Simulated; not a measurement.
# Na₃PaF₈, a known structure type with other elements, at an estimated volume

```
Pa Na F
1.0
     0.03863    5.81445    0.05193
     5.56202    0.03863   -0.07408
     2.87417    2.87478   -5.56025
Pa Na F
1 3 8
Direct
  0.96135 0.98590 0.01659
  0.26017 0.75076 0.50131
  0.78514 0.28484 0.48542
  0.54290 0.52784 0.98605
  0.31003 0.32341 0.78083
  0.31694 0.86528 0.77772
  0.91577 0.92772 0.70436
  0.84581 0.38320 0.78732
  0.67870 0.08846 0.25383
  0.64898 0.65531 0.22608
  0.15026 0.58305 0.23501
  0.08848 0.08474 0.28795
```

Method: r2SCAN, no spin polarisation; PAW, plane waves to 500 eV, 4×4×3 (shifted by 0.5, 0.5, 0 steps) mesh, fermi-dirac occupations (width 0.1 eV), atoms fixed.

Task: Is it stable against the elements?

Result: -3.40 eV an atom against the elements' usual phases (free molecules for gases, crystals otherwise, with no correction for O₂ or N₂), so it is bound against them; other compounds may still compete. Relaxing would lower it.

Task: Where is the largest force?

Result: The largest is on Pa1: 5.48 eV/Å, components (0.28, 4.27, 3.42). It makes 137° with the line to a nearest neighbour, F9 at 2.06 Å, pointing away from it.

Task: What is the band gap?

Result: The gap on the k mesh is 2.82 eV; the mesh may miss the band edges, so the true gap of this level can be smaller.

Task: What does the stress say?

Result: The pressure is -6.8 GPa (compression positive), so with the atoms held at these fractions the cell would first shrink; the forces are large, so a full relaxation may end otherwise. The principal stresses -10.2, -7.2, -3.2 GPa differ, so its shape would change too.

Task: Give the Bader charges.

Result: Bader charges in e: Na +0.92, Pa +3.24, F -0.81 to -0.69. In the mean Pa gives up most and F takes most.

Origin: a known structure type with other elements, at an estimated volume, so it need not be a known compound. Caveats: an odd or shifted mesh can miss the band edges, so this level's true gap may be smaller; atoms or cell far from equilibrium.

Cost: the run behind this (12 atoms in its input) took 3.1 min (wall time) on one thread (processor not recorded). The program was a development build.
